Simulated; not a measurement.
# Two states of HfOs

```yaml
crystal:
  lattice:
    - [3.30908, 0.00000, 0.00000]
    - [0.05818, -3.31142, 0.00000]
    - [0.00000, 0.00000, 25.02106]
  atoms:
    - { symbol: Os, position: [0.51905, 0.43106, 0.33971] }
    - { symbol: Os, position: [0.50156, 0.50550, 0.46480] }
    - { symbol: Os, position: [0.46333, 0.49642, 0.58942] }
    - { symbol: Hf, position: [0.03610, 0.99257, 0.40232] }
    - { symbol: Hf, position: [0.02606, 0.95831, 0.53434] }
    - { symbol: Hf, position: [0.00288, 0.99072, 0.66029] }
```

Single point with r2SCAN, dipole correction along c. Cutoff 500 eV, PAW datasets, 5×5×1 (shifted by 0.5, 0.5, 0 steps) k mesh, methfessel-paxton filling (width 0.1514 eV).

State A: no moments (no spin polarisation). State B: Hf6 down (collinear spin).

Problem. Compare the two self-consistent states.

Solution. State B is lower by 15.6 meV an atom at zero smearing; in free energy at this smearing B lies -14.9 meV an atom from A.

```
state  free energy (meV/atom)  largest moment in a small sphere (μB)  net moment (μB/cell)  gap on mesh (eV)  pressure (GPa)  largest force (eV/Å)
    A                    14.9                                   0.00                  0.00             metal            -4.5                  4.38
    B                     0.0                                   0.46                  1.03             metal            -4.4                  4.18
```

Origin: a slab in vacuum, so it need not be a known compound. Caveats: the exchange-correlation potential is rough where the density is thin; the k mesh is coarse if the cell is a metal; atoms or cell far from equilibrium; wide smearing; stress is the mean over slab and vacuum.

Run times: of two timed runs behind this (inputs of 6 atoms), the shorter needed 88 s of wall time and the longer 5.9 min, on one thread (processor not recorded). The program was a development build.
